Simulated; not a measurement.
# Structures of Pb₂Au: which is lowest?

Plane-wave DFT with scalar-relativistic PAW potentials, cutoff 420 eV, Γ-centred meshes chosen by cell and gap, Gaussian smearing with energies taken to zero width. Every cell was relaxed (cell and atoms) in a run of its own, within the symmetry of its start. Functional: PBE.

Relaxed structures (starts from databases or built by putting these elements on another compound's sites):
A. P6/mmm, 3 atoms in the computed cell, a = 5.525 Å, c = 3.112 Å; sites (symmetry × multiplicity) Pb -6m2 × 2, Au 6/mmm × 1; start: built
B. I4/mmm, 3 atoms in the computed cell, a = 3.506 Å, c = 13.210 Å; sites (symmetry × multiplicity) Pb 4mm × 4, Au 4/mmm × 2; start: built
C. Fd-3m, 6 atoms in the computed cell, a = 8.974 Å; sites (symmetry × multiplicity) Pb .-3m × 16, Au -43m × 8; start: built

**Question.** Rank them by energy. Could pressure change the order?

**Answer.**
| structure | group | E − E(lowest) (meV/atom) | V (Å³/atom) | gap on mesh (eV) |
| --- | --- | --- | --- | --- |
| B | I4/mmm | 0.0 | 27.06 | 0.00 |
| A | P6/mmm | 258 | 27.43 | 0.00 |
| C | Fd-3m | 484 | 30.11 | 0.00 |

B is lowest, 258 meV/atom under A. The lowest is also the densest of these, so pressure wouldn't bring one of the others in at first order. Other structures may lie lower than all of these, and vibrations aren't counted.

Spin-orbit coupling is left out, which matters for the bands of heavy elements. For Tl, Pb and Bi spin-orbit coupling shifts energies too.

Cost: 3 timed runs behind this (PBE cell relaxation; inputs of 3 to 6 atoms) took 42 s to 6.3 min of wall time each, on one thread of Arm Neoverse V1. Launch command: `dft run input.yaml --threads 1 --pin off --max-ram 2560MiB --backend cpu --events-out ev --progress --plain --runs-dir out`. The hosts were shared, so the times are rough. The program was a development build.
